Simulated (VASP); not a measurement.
Wanted: the native input for a VASP 6.6.1 run.

| Quantity | Value |
| --- | --- |
| Task | single point |
| Functional | revPBE |
| Potentials or basis | VASP PAW PBE potentials, release 64 (Ag) |
| Cutoff | 520 eV |
| k mesh | 4 × 7 × 8, shifted |
| Occupations | fermi-dirac, width 0.0442 eV |
| Spin | no spin polarisation |
| Dipole correction | no |
| Further INCAR settings | ALGO = Normal; EDIFF = 1e-06; NBANDS = 18 |

The structure of Ag lies in POSCAR:

```
Ag
1.0
    4.6238442600      0.7258005700      1.9981640000
   -1.6074904100      0.9655647500      2.0448806400
    0.0541641500     -1.6952144300      1.9812126200
Ag
2
Direct
    0.9609020000      0.9127410000      0.0712950000
    0.5232910000      0.5194450000      0.9929960000
```

The cell was built by a generator and needn't be a form met in nature.

One way to write it, as run:

INCAR

```
SYSTEM = Ag
PREC     = Accurate       ! precision mode
ENCUT    = 520            ! plane-wave cutoff, eV
EDIFF    = 1E-6           ! SCF threshold, eV
ISMEAR   = -1             ! smearing method
SIGMA    = 0.0442         ! smearing width, eV
LREAL    = .False.        ! projectors in reciprocal space
LASPH    = .True.         ! aspherical terms in the spheres
NELM     = 100            ! most SCF steps
ALGO     = Normal         ! electronic algorithm
ISIF     = 2              ! what is computed and relaxed
LWAVE    = .False.        ! write WAVECAR
LCHARG   = .False.        ! write CHGCAR
GGA      = RE             ! functional
NBANDS   = 18             ! bands
```

KPOINTS

```
Automatic mesh
0
Gamma
  4 7 8
  0 0 0.5
```

Potentials or basis: VASP PAW PBE potentials, release 64 (Ag).

Command:

```bash
$ cat potpaw_PBE.64/Ag/POTCAR > POTCAR
$ mpirun -np 1 vasp_std > vasp.out
```

It gave:

```
Pressure               : 30.1 GPa
Largest force          : 4.016 eV/Å
Band gap on the k mesh : none (metal or under the smearing width)
```

Caveat: the pressure on the cell as given is tens of GPa; the PAW data sets were made with another functional, which shifts forces and pressure a little.

Wall time 40 s on 1 thread of Intel(R) Xeon(R) Platinum 8488C (Sapphire Rapids), with other jobs on the host, peak memory 0.18 GiB.
